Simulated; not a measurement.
TlF built on the zincblende prototype, relaxed with r2SCAN in a PAW code. Space group F-43m (No. 216), cubic; conventional cell a = 6.026 Å, 27.35 Å³ an atom. Tl is surrounded by 4 F at 2.61 Å; F is surrounded by 4 Tl at 2.61 Å.

The axes x, y and z are those of this cell:
```
Tl F
1.0
     0.00000    3.01289    3.01289
     3.01289    0.00000    3.01289
     3.01289    3.01289    0.00000
Tl F
1 1
Cartesian
  0.0000 0.0000 0.0000
  1.5064 1.5064 1.5064
```

Unstrained: r2SCAN gives a direct gap of 3.312 eV at X. With HSE06 the gap is 3.933 eV and direct, at X. Meshes: r2SCAN 8×8×8, HSE06 6×6×6. Strains are changes of length per length. After each strain the atoms were relaxed again with r2SCAN within the symmetry that the strain leaves, so tilts or polar shifts that break it weren't tested; points keep the names that they have in the unstrained zone. The calculation is spin-unpolarised, and the structure need not be a phase that has been made.

**Question.** Estimate what uniaxial +4.46 % along [111], other directions held does to the gap.

**Answer.** r2SCAN: the gap goes from 3.312 to 3.448 eV (+0.136 eV). The r2SCAN energy rises by 4.1 meV an atom.

Spin-orbit coupling is left out; in compounds of Pb, Bi, Tl or Hg it can lower a gap by up to about 1 eV, split its edges or invert the bands.

The meshes of the hybrids are coarse, so their gaps aren't converged to the digits shown.

Time and hardware: 7 timed runs behind this (inputs of 2 atoms) took 1.6 to 43 s of wall time each (median 11 s), on 2 to 4 threads of Arm Neoverse V2 (where recorded). Of these: r2SCAN relaxation, 6 s on 2 threads; r2SCAN single point (2 runs), 3.4 to 14 s each on 2 to 4 threads; HSE06 single point, 43 s on 2 threads. Each time covers all that its run computed. Some hosts were shared with other jobs. The program was a development build.
